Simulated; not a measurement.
Band gaps on a Γ-centred 6×6×6 mesh, computed with r²SCAN (all-electron LAPW, point nucleus), no spin polarisation, no spin–orbit coupling.

(1) Which crystal has a gap of 2.63 eV, direct?
A. InP (zinc blende, a = 5.960 Å)
B. TlCl (CsCl, a = 3.900 Å)
C. BN (zinc blende, a = 3.630 Å)
D. CuCl (zinc blende, a = 5.420 Å)
E. LiH (rock salt, a = 4.020 Å)
F. SnTe (rock salt, a = 6.410 Å)

Results:

(1) B. TlCl 2.63 eV, direct; BN 4.97 eV, indirect; LiH 3.64 eV, direct; InP 0.87 eV, direct; SnTe 0.19 eV, direct; CuCl 0.89 eV, direct.

A gap read on the mesh is an upper bound of this method's gap, since the mesh can miss a band edge. Spin–orbit coupling is left out; with heavy elements it can shift the gap and split levels by tenths of an eV. Semilocal functionals give gaps that mostly lie well below measured ones.
